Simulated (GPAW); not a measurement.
The system is GePd.

```
Ge Pd
1.0
     3.17167    0.00000    0.00000
     0.00000    3.17167    0.00000
     0.00000    0.00000    3.17167
Ge Pd
1 1
Direct
  0.00000 0.00000 0.00000
  0.50000 0.50000 0.50000
```

The cell was built by a generator and needn't be a form met in nature.

Base run:

* Program: GPAW 26.7.0
* Functional: PBE
* Potentials or basis: GPAW PAW data sets (gpaw-data 1.2.1)
* Cutoff: 600 eV
* Basis: pw
* k mesh: 8 × 8 × 8
* Occupations: fermi-dirac, width 0.05 eV
* Spin: no spin polarisation
* Hubbard terms: Pd d U = 8 eV

Its results: band gap on the k mesh none (metal or under the smearing width); pressure 0.3 GPa.

Q: The run is repeated on the same cell with these changes: hubbard terms from Pd d U = 8 eV to Pd d U = 5 eV. What comes out?

A: Band gap on the k mesh none (metal or under the smearing width); pressure -0.3 GPa.

Caveats: U without spin polarisation on a metal has little footing; the U is typed as a test and isn't derived for this compound.

Of two timed runs behind this (PBE+U single point; inputs of 2 atoms), the shorter took 11 s of wall time and the longer 12 s, on one thread of Arm Neoverse V2. The hosts were shared with other jobs.
